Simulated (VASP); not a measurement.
# Lu (Pm-3m) in VASP: electric field gradients with PBE

Aim: the electric field gradients of Lu with PBE.

All numbers are computed with VASP 6.6.1; they aren't measurements. Logs are shortened: lines on timing, memory, paths and dates and some standing lists are left out, and cuts for length are marked.

## Step 1: The undisturbed crystal

Symmetry: Pm-3m, No. 221, cubic system. The conventional cell has a = 3.203 Å, b = 3.203 Å, c = 3.203 Å, α = 90.00°, β = 90.00°, γ = 90.00°. Around Lu (site symmetry m-3m) lie 6 Lu at 3.20 Å.

This isn't the form of Lu at room conditions, which is hcp.

## Step 2: Electric field gradients, PBE (volume scaled by 1.06, crystal datasets)

INCAR

```
PREC = Accurate ; ENCUT = 520
EDIFF = 1E-8 ; ISMEAR = -1
SIGMA = 0.03 ; LREAL = False
LASPH = True ; NELM = 100
ALGO = Normal ; ISIF = 2
LWAVE = False ; LCHARG = False
GGA = PE ; LEFG = True
NBANDS = 18
```

KPOINTS

```
Automatic mesh
0
Gamma
  13 13 13
```

POSCAR

```
Lu
1.0
    3.2656479765      0.0000000000      0.0000000000
    0.0000000000      3.2656479765      0.0000000000
    0.0000000000      0.0000000000      3.2656479765
Lu
1
Direct
    0.0000000000      0.0000000000      0.0000000000
```

Potentials or basis: VASP PAW PBE potentials, release 64 (Lu).

Run with:

```bash
> cat potpaw_PBE.64/Lu/POTCAR > POTCAR
> mpirun -np 1 vasp_std > vasp.out
```

OUTCAR:

```text
PREC = Accurate
   ENCUT = 520
   EDIFF = 1E-8
   ISMEAR = -1
   LREAL = False
   LASPH = True
   NELM = 100
   ISIF = 2
   GGA = PE

 ion  position               nearest neighbor table
   1  0.000  0.000  0.000-

  LATTYP: Found a simple cubic cell.
 ALAT       =     3.2656479765

  Lattice vectors:

 A1 = (   3.2656479765,   0.0000000000,   0.0000000000)
 A2 = (   0.0000000000,   3.2656479765,   0.0000000000)
 A3 = (   0.0000000000,   0.0000000000,   3.2656479765)

Analysis of symmetry for initial positions (statically):
=====================================================================
 Subroutine PRICEL returns:
 Original cell was already a primitive cell.

 Routine SETGRP: Setting up the symmetry group for a
 simple cubic supercell.

 Subroutine GETGRP returns: Found 48 space group operations
 (whereof 48 operations were pure point group operations)
 out of a pool of 48 trial point group operations.

The static configuration has the point symmetry O_h .

Analysis of symmetry for dynamics (positions and initial velocities):
=====================================================================
 Subroutine PRICEL returns:
 Original cell was already a primitive cell.

 Routine SETGRP: Setting up the symmetry group for a
 simple cubic supercell.

 Subroutine GETGRP returns: Found 48 space group operations
 (whereof 48 operations were pure point group operations)
 out of a pool of 48 trial point group operations.

The dynamic configuration has the point symmetry O_h .

 Subroutine INISYM returns: Found 48 space group operations
 (whereof 48 operations are pure point group operations),
 and found     1 'primitive' translations

----------------------------------------------------------------------------------------

                                     Primitive cell

  volume of cell :      34.8264

  direct lattice vectors                    reciprocal lattice vectors
     3.265647976  0.000000000  0.000000000     0.306217941  0.000000000  0.000000000
     0.000000000  3.265647976  0.000000000     0.000000000  0.306217941  0.000000000
     0.000000000  0.000000000  3.265647976     0.000000000  0.000000000  0.306217941

  length of vectors
     3.265647976  3.265647976  3.265647976     0.306217941  0.306217941  0.306217941

  position of ions in fractional coordinates (direct lattice)
     0.000000000  0.000000000  0.000000000

  ion indices of the primitive-cell ions
   primitive index   ion index
                 1           1

----------------------------------------------------------------------------------------

 KPOINTS: Automatic mesh

Automatic generation of k-mesh.
 Grid dimensions read from file:
 generate k-points for:   13   13   13

 Generating k-lattice:

  Cartesian coordinates                     Fractional coordinates (reciprocal lattice)
     0.023555226  0.000000000  0.000000000     0.076923077  0.000000000  0.000000000
     0.000000000  0.023555226  0.000000000     0.000000000  0.076923077  0.000000000
     0.000000000  0.000000000  0.023555226     0.000000000  0.000000000  0.076923077

  Length of vectors
     0.023555226  0.023555226  0.023555226

  Shift w.r.t. Gamma in fractional coordinates (k-lattice)
     0.000000000  0.000000000  0.000000000

 Subroutine IBZKPT returns following result:
 ===========================================

 Found     84 irreducible k-points:

 Following reciprocal coordinates:
            Coordinates               Weight
  0.000000  0.000000  0.000000      1.000000
  0.076923  0.000000  0.000000      6.000000
  0.153846  0.000000  0.000000      6.000000
  0.230769  0.000000  0.000000      6.000000
  0.307692  0.000000  0.000000      6.000000
  0.384615  0.000000  0.000000      6.000000
[... 16 lines left out ...]
  0.307692  0.307692  0.000000     12.000000
  0.384615  0.307692  0.000000     24.000000
 [... further k-points ...]
   k-points           NKPTS =     84   k-points in BZ     NKDIM =     84   number of bands    NBANDS=     18
   number of dos      NEDOS =    301   number of ions     NIONS =      1
   total plane-waves  NPLWV =  13824
   dimension x,y,z NGX =    24 NGY =   24 NGZ =   24
   dimension x,y,z NGXF=    48 NGYF=   48 NGZF=   48
   ions per type =               1
   NGX,Y,Z   is equivalent  to a cutoff of  12.22, 12.22, 12.22 a.u.
   NGXF,Y,Z  is equivalent  to a cutoff of  24.44, 24.44, 24.44 a.u.
 SYSTEM =  unknown system
   PREC   = accura    normal or accurate (medium, high low for compatibility)
   ISTART =      0    job   : 0-new  1-cont  2-samecut
   ICHARG =      2    charge: 1-file 2-atom 10-const
   ISPIN  =      1    spin polarized calculation?
   LNONCOLLINEAR =      F non collinear calculations
   LSORBIT =      F    spin-orbit coupling
   LASPH  =      T    aspherical Exc in radial PAW
   ENCUT  =  520.0 eV  38.22 Ry    6.18 a.u.   6.07  6.07  6.07*2*pi/ulx,y,z
   NELM   =    100;   NELMIN=  2; NELMDL= -5     # of ELM steps
   EDIFF  = 0.1E-07   stopping-criterion for ELM
   LREAL  =      F    real-space projection
   EDIFFG = 0.1E-06   stopping-criterion for IOM
   NSW    =      0    number of steps for IOM
   IBRION =     -1    ionic relax: 0-MD 1-quasi-New 2-CG
   NFREE  =      0    steps in history (QN), initial steepest desc. (CG)
   ISIF   =      2    stress and relaxation
   ISYM   =      2    0-nonsym 1-usesym 2-fastsym
   POTIM  = 0.5000    time-step for ionic-motion
   TEBEG  =    0.0;   TEEND  =   0.0 temperature during run
   PSTRESS=    0.0 pullay stress
   NELECT =      25.0000    total number of electrons
   NUPDOWN=      -1.0000    fix difference up-down
   EMIN   =  10.00;   EMAX   =-10.00  energy-range for DOS
   EFERMI =   0.00;   METHOD = LEGACY
   ISMEAR =    -1;   SIGMA  =   0.03  broadening in eV -4-tet -1-fermi 0-gaus
   EFERMI_NEDOS =   21; number of points for ismear=-14 and -15
   IALGO  =     38    algorithm
   IMIX   =      4    mixing-type and parameters
     AMIX     =   0.40;   BMIX     =  1.00
     AMIX_MAG =   1.60;   BMIX_MAG =  1.00
  volume/ion in A,a.u.               =      34.83       235.02
  Fermi-wavevector in a.u.,A,eV,Ry     =   1.465836  2.770029 29.234512  2.148676
  Thomas-Fermi vector in A             =   2.581646
   LORBIT       =      0    0 simple, 1 ext, 2 COOP (PROOUT), +10 PAW based schemes
   GGA     = PE    functional components
   LHFCALC =     F    Hartree Fock is set to
   AEXX    =    0.0000 exact exchange contribution
   IVDW    =     0    specifies the selected vdW correction
   LEPSILON=     F    determine dielectric tensor
   LRPA    =     F    only Hartree local field effects (RPA)
 non-spin polarized calculation
  energy-cutoff  :      520.00
  volume of cell :       34.83
 maximum number of plane-waves:       951
   NGX = 13   NGY = 13   NGZ = 13

 number of electron      25.0000023 magnetization

 Free energy of the ion-electron system (eV)
  ---------------------------------------------------
  ext. energy  EPLUGINS =         0.00000000
  ---------------------------------------------------
  free energy    TOTEN  =        -3.65960361 eV

  energy without entropy =       -3.65253001  energy(sigma->0) =       -3.65606681

 E-fermi :   1.5270     XC(G=0):  -9.7988

 val. band max:        1.5247054013   @ k =   0.3077   0.3077   0.0769
 cond. band min:       1.5321320365   @ k =   0.3846   0.1538   0.1538
 fundamental gap:      0.0074266353
 Fermi energy:         1.5270337813

 k-point     1 :       0.0000    0.0000    0.0000
  band No.  band energies     occupation
      1     -55.3281      2.00000
      2     -25.7668      2.00000
      3     -25.7668      2.00000
      4     -25.7668      2.00000
      5      -4.0193      2.00000
      6      -4.0193      2.00000
[... 10 lines left out ...]
     17       7.1778      0.00000
     18      11.5682      0.00000

 k-point     2 :       0.0769    0.0000    0.0000
  band No.  band energies     occupation
      1     -55.3270      2.00000
      2     -25.7930      2.00000
      3     -25.7646      2.00000
      4     -25.7646      2.00000
      5      -4.0210      2.00000
      6      -4.0179      2.00000
[... 10 lines left out ...]
     17       7.1927      0.00000
     18      10.9097      0.00000
[... 442 lines left out ...]
 k-point    24 :       0.3846    0.3077    0.0000
  band No.  band energies     occupation
      1     -55.2965      2.00000
      2     -26.1170      2.00000
      3     -26.0245      2.00000
      4     -25.7090      2.00000
      5      -4.0525      2.00000
      6      -4.0408      2.00000
[... 10 lines left out ...]
     17       5.7103      0.00000
     18       9.2497      0.00000

 [... further k-points ...]

------------------------ aborting loop because EDIFF is reached ----------------------------------------

  FORCE on cell =-STRESS in cart. coord.  units (eV):
  Direction    XX          YY          ZZ          XY          YZ          ZX
  --------------------------------------------------------------------------------------
  -------------------------------------------------------------------------------------
  Total       -0.3324678     -0.3324678     -0.3324678     -0.0000000      0.0000000     -0.0000000
  in kB      -15.2950929    -15.2950929    -15.2950929     -0.0000000      0.0000000     -0.0000000
  external PRESSURE =     -15.2950929 kB  Pullay stress =       0.0000000 kB

 VOLUME and BASIS-vectors are now :
 -----------------------------------------------------------------------------
  energy-cutoff  :      520.00
  volume of cell :       34.83
      direct lattice vectors                 reciprocal lattice vectors
     3.265647976  0.000000000  0.000000000     0.306217941  0.000000000  0.000000000
     0.000000000  3.265647976  0.000000000     0.000000000  0.306217941  0.000000000
     0.000000000  0.000000000  3.265647976     0.000000000  0.000000000  0.306217941

 POSITION                                       TOTAL-FORCE (eV/Angst)
 -----------------------------------------------------------------------------------
      0.00000      0.00000      0.00000         0.000000      0.000000      0.000000
 -----------------------------------------------------------------------------------
    total drift:                                0.000000     -0.000000      0.000000

  FREE ENERGIE OF THE ION-ELECTRON SYSTEM (eV)
  ---------------------------------------------------
  free  energy   TOTEN  =        -3.6596036102 eV

  energy  without entropy=       -3.6525300131  energy(sigma->0) =       -3.65606681

 Electric field gradients (V/A^2)
---------------------------------------------------------------------
 ion       V_xx      V_yy      V_zz      V_xy      V_xz      V_yz
---------------------------------------------------------------------
   1       0.000     0.000    -0.000    -0.000    -0.000     0.000
---------------------------------------------------------------------

 Electric field gradients after diagonalization (V/A^2)
 (convention: |V_zz| > |V_xx| > |V_yy|)
----------------------------------------------------------------------
 ion       V_xx      V_yy      V_zz     asymmetry (V_yy - V_xx)/ V_zz
----------------------------------------------------------------------
   1       0.000     0.000    -0.000       0.039
----------------------------------------------------------------------

           NMR quadrupolar parameters

 Cq : quadrupolar parameter    Cq=e*Q*V_zz/h
 eta: asymmetry parameters     (V_yy - V_xx)/ V_zz
 Q  : nuclear electric quadrupole moment in mb (millibarn)
----------------------------------------------------------------------
 ion       Cq(MHz)       eta       Q (mb)
----------------------------------------------------------------------
   1      -0.000       0.039       1.000
----------------------------------------------------------------------
```

Wall time 23 s (1 thread of Intel Xeon Platinum 8488C (Sapphire Rapids), shared host); peak memory 0.18 GiB.

Results:

```yaml
Free_energy: -3.6596 eV
Pressure: -1.5 GPa
Band_gap_on_the_k_mesh: none (metal or under the smearing width)
```

Electric field gradients, principal values (V/Å²):
```csv
atom,Vxx,Vyy,Vzz
1 Lu,0.000,0.000,0.000
```
